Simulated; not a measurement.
# Charge transition levels of H started in the widest void in rocksalt CaO

Supercell of 65 atoms (a = 9.535 Å, b = 9.535 Å, c = 9.535 Å, α = 90.00°, β = 90.00°, γ = 90.00°), the single k point (¼, ¼, ¼) without its symmetry partners, the program with PAW and plane waves, without spin–orbit coupling. Each charge state was relaxed with PBEsol; other functionals are single points on PBEsol atoms; where several starts ran, each row takes the lowest. The valence top and gap of the host come from its small cell on a dense mesh, with the band extrema sought between the mesh points, lined up by the mean potential. Energies hold the monopole and alignment terms (assumed dielectric constant 11.9) and put the Fermi level at the host's valence top.

PBEsol (host gap 3.54 eV):

| charge | energy less that of q = +1 (eV) | moment (μB) | nearest atoms to the placed atom or the middle of the vacant sites (Å) |
| --- | --- | --- | --- |
| +1 | 0.000 | 0 (no spin) | O 0.98, Ca 2.16, Ca 2.17, Ca 2.17, O 2.52, O 2.53 |
| 0 | 3.514 | 1.0 | Ca 2.10, Ca 2.10, Ca 2.10, Ca 2.10, O 2.14, O 2.14 |
| −1 | 5.325 | 0 (no spin) | Ca 2.01, Ca 2.01, Ca 2.01, Ca 2.01, O 2.29, O 2.29 |

(1) Where do the PBEsol transition levels lie? A level (q/q′) is [E(q′) − E(q)]/(q − q′).

HSE06 (host gap 5.31 eV):

```csv
charge,energy less that of q = +1 (eV),moment (μB),nearest atoms to the placed atom or the middle of the vacant sites (Å)
+1,0.000,0 (no spin),"O 0.98, Ca 2.17, Ca 2.17, Ca 2.17, O 2.53, O 2.53"
0,4.822,1.0,"Ca 2.10, Ca 2.10, Ca 2.10, Ca 2.10, O 2.14, O 2.14"
−1,7.546,0 (no spin),"Ca 2.01, Ca 2.01, Ca 2.01, Ca 2.01, O 2.29, O 2.29"
```

(2) Where do the HSE06 transition levels lie? A level (q/q′) is [E(q′) − E(q)]/(q − q′).

(3) By HSE06 the formation energies against the elements at the valence top are -1.81 eV (q = +1), 3.02 eV (q = 0), 5.74 eV (q = −1). Which of these states is stable with the Fermi level 2.65 eV above the valence top?

Semilocal functionals tend to spread a hole or an electron that a hybrid traps, and a hybrid on PBEsol atoms lacks the distortion that traps it.

Each state relaxed from few starts and may have missed a lower structure; the structure can change with the charge, also beyond the atoms listed.

Answers

(1) Among the charges computed, from the valence top: (+1/−1) at 2.66 eV. The state 0 is never the lowest among those computed.

(2) Among the charges computed, from the valence top: (+1/−1) at 3.77 eV. The state 0 is never the lowest among those computed.

(3) E(q) + q·E_F gives 0.84 eV (q = +1), 3.02 eV (q = 0), 3.09 eV (q = −1), so q = +1 (charges beyond the list could lie lower).

Hydrogen in CaO behaves as a negative-U centre with both functionals: the neutral state is unstable towards disproportionation into H⁺ and H⁻. The geometries suggest why. The proton has no electrons of its own and binds to an oxygen lone pair, giving a hydroxide-like O–H distance of 0.98 Å. With two electrons, hydrogen has a filled 1s shell and behaves as a hydride, drawing Ca in to 2.01 Å while the nearest O recedes to 2.29 Å. Neutral hydrogen gains fully from neither the O–H bond nor the Madelung attraction of the cations.

The (+1/−1) level lies in the upper part of the gap with either functional. Its rise from 2.66 to 3.77 eV probably reflects in large part a deeper O 2p valence top in the hybrid. Among the states computed, interstitial hydrogen would thus compensate holes over most of the gap and electrons near the conduction band, rather than act as a shallow donor. Whether hydride would prefer an oxygen vacancy to this cramped interstitial site remains open.

Time and hardware: 18 timed runs behind this took 0.4 s to 5.7 min of wall time each (median 8.7 s), on 7 to 8 threads of Arm Neoverse V2 (where recorded), plus one NVIDIA GB200 or GB300 GPU for 10 of the runs. Among them: PBEsol single point (6 runs), 0.4 to 25 s each on 7 to 8 threads, plus one NVIDIA GB300 GPU for 2 of the runs; PBEsol relaxation (2 runs, 65 atoms), 3.5 to 8.4 s each on one NVIDIA GB200 GPU, with 8 threads; HSE06 single point (9 runs), 2.8 s to 5.7 min each on 7 to 8 threads, plus one NVIDIA GB200 or GB300 GPU for 5 of the runs. The times give a sense of scale, and aren't a controlled comparison. Some machines were shared with other jobs. The program was a development build.
